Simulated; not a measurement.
Method: DFT PBE, scalar-relativistic, plane waves, PAW. All cells share a 420 eV cutoff and Γ-centred k meshes spaced at most about 0.3 Å⁻¹ (about 0.25 or finer for metals, 2π included). No spin polarisation.

All energies are static (0 K, no zero-point motion).

Problem. Order these relaxed structures of Nb2PdSe4 by energy, lowest first, with the energy over the lowest of them.
A.

```xyz
7
Lattice="3.5360 0.0000 0.0000 -1.7680 3.0623 0.0000 0.0000 0.0000 13.5285" Properties=species:S:1:pos:R:3 pbc="T T T"
Nb    0.0000    0.0000    3.4079
Nb    0.0000    0.0000   10.1206
Pd    0.0000    0.0000    0.0000
Se    1.7680    1.0208    5.0570
Se    0.0000    2.0415    1.7360
Se    0.0000    2.0415    8.4715
Se    1.7680    1.0208   11.7925
```

B.

```xyz
7
Lattice="6.8751 -1.7638 0.0000 6.8751 1.7638 0.0000 -2.8294 0.0000 5.8413" Properties=species:S:1:pos:R:3 pbc="T T T"
Nb    8.3375    0.0000    4.0203
Nb    2.5834    0.0000    1.8210
Pd    0.0000    0.0000    0.0000
Se    0.1453    0.0000    2.6930
Se   10.7755    0.0000    3.1483
Se    4.8650    0.0000    0.1121
Se    6.0558    0.0000    5.7292
```

C.

```xyz
7
Lattice="6.1468 0.0000 0.0000 0.0000 3.5749 0.0000 -0.0551 0.0000 6.5473" Properties=species:S:1:pos:R:3 pbc="T T T"
Nb   -0.0276    1.7874    3.2736
Nb    3.0458    0.0000    3.2736
Pd    3.0734    0.0000    0.0000
Se    0.9454    0.0000    4.9264
Se    4.1052    1.7874    4.9182
Se    1.9865    1.7874    1.6290
Se    5.1463    0.0000    1.6208
```

D.

```xyz
7
Lattice="3.5523 0.0000 0.0000 -1.7761 3.0764 0.0000 0.0000 0.0000 13.6471" Properties=species:S:1:pos:R:3 pbc="T T T"
Nb    0.0000    0.0000    3.3146
Nb    0.0000    0.0000   10.3325
Pd    0.0000    0.0000    0.0000
Se    0.0000    2.0509    1.7081
Se    0.0000    2.0509    4.9721
Se    1.7761    1.0254    8.6750
Se    1.7761    1.0254   11.9391
```

Solution. B (0 meV/atom), D (24 meV/atom), C (60 meV/atom), A (97 meV/atom). Forms: B C2/m; D P-3m1; C P2/m; A P-3m1. Counting Se atoms around Nb and Pd (those within 1.25 times the shortest such distance or 1.15 times the sum of covalent radii): B has Nb 6, Pd 6; D has Nb 6, Pd 6; C has Nb 6, Pd 6; A has Nb 6, Pd 6. All come from invented guesses. The lowest form computed isn't among them: it has space group Pmma (No. 51), 20.2 Å³/atom and lies 23 meV/atom below the best shown.

The k mesh leaves some 4 meV/atom of noise in the energy of each metallic cell. No dispersion correction is applied, so the spacing and binding between layers, chains or molecules are poorly described (P-3m1 at 21.3 Å³/atom, P-3m1 at 20.9 Å³/atom), and this can change margins and order among such cells. Cells relaxed within their symmetry can be saddle points. Some candidate types were left out of the draw beforehand, so a known form may be missing.
